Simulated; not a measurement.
# HfRh3 (AuCu3 type): other levels of theory at one geometry

One table from this session's results is given with a row withheld; the runs are named, their logs left out.

Computed with an electronic-structure code (DFT at several levels, plane waves, PAW, unless a step's input says otherwise).

1 further run of the same task is left out (it didn't finish).

### The structure to begin with

It takes space group Pm-3m (No. 221, cubic). Conventional cell: a = 3.946 Å, b = 3.946 Å, c = 3.946 Å, α = 90.00°, β = 90.00°, γ = 90.00°. Hf (site symmetry m-3m) has 12 Rh at 2.79 Å as nearest neighbours. Rh (site symmetry 4/mmm) is surrounded by 4 Hf at 2.79 Å and 8 Rh at 2.79 Å.

As a file:

```cif
data_structure
_symmetry_space_group_name_H-M 'P 1'
_symmetry_Int_Tables_number 1
_cell_length_a 3.9457
_cell_length_b 3.9457
_cell_length_c 3.9457
_cell_angle_alpha 90.000
_cell_angle_beta 90.000
_cell_angle_gamma 90.000
_cell_volume 61.43
loop_
_atom_site_label
_atom_site_type_symbol
_atom_site_fract_x
_atom_site_fract_y
_atom_site_fract_z
_atom_site_occupancy
Hf1 Hf 0.00000 0.00000 0.00000 1
Rh1 Rh 0.00000 0.50000 0.50000 1
Rh2 Rh 0.50000 0.50000 0.00000 1
Rh3 Rh 0.50000 0.00000 0.50000 1
```

An earlier run at PBE left this cell at 15.357 Å³/atom and 0.00 GPa (10×10×10 mesh), metallic.

Levels to run: PBE+SOC; r²SCAN; PBEsol; LDA. Hardware: 2 threads of Arm Neoverse V2, shared host.

The first run:

input.yaml reads:

```yaml
crystal:
  lattice:
    - [3.9456912193, 0.0, 0.0]
    - [0.0, 3.9456912193, 0.0]
    - [0.0, 0.0, 3.9456912193]
  atoms:
    - { symbol: Hf, position: [0.0, 0.0, 0.0] }
    - { symbol: Rh, position: [0.0, 0.5, 0.5] }
    - { symbol: Rh, position: [0.5, 0.5, 0.0] }
    - { symbol: Rh, position: [0.5, 0.0, 0.5] }
basis:
  ecutwfc: 420
  ecutrho_ratio: 4
kpoints:
  mp_grid: { grid: [10, 10, 10] }
hamiltonian:
  xc: pbe
scf:
  occupations: { method: gaussian, width: 0.05 }
output:
  forces: true
  stress: true
  eigenvalues: true
  populations: true
  dos: { projected: true, de: 0.02 }
  write_density: true
  write_potential: true
  elf: true
  volumetric_format: npy
magnetization:
  noncollinear: true
  spin_orbit: true
```

Launch:

```sh
$ dft run input.yaml --threads 2 --pin off --max-ram 2662MiB --backend cpu --events-out ev --progress --plain --runs-dir out
```

Among the steps run: PBE+SOC; r²SCAN; PBEsol; LDA.

One of the session's tables, all rows but one given; the rest of the session is left out.

```
  level  pressure (GPa)
    PBE             0.0
    LDA           -14.4
 PBEsol            -8.8
PBE+SOC               ?
 r²SCAN            -5.2
```

Estimate the missing values for PBE+SOC.

As computed: pressure (GPa): -0.1. In the column «pressure (GPa)» it lies between r²SCAN (-5.2) and PBE (0.0).

The pressure runs from -14.4 GPa (LDA) to 0.0 GPa (PBE); a negative pressure means that level wants a smaller cell, a positive one a larger cell. Total energies of different levels have different zeros and can't be compared.
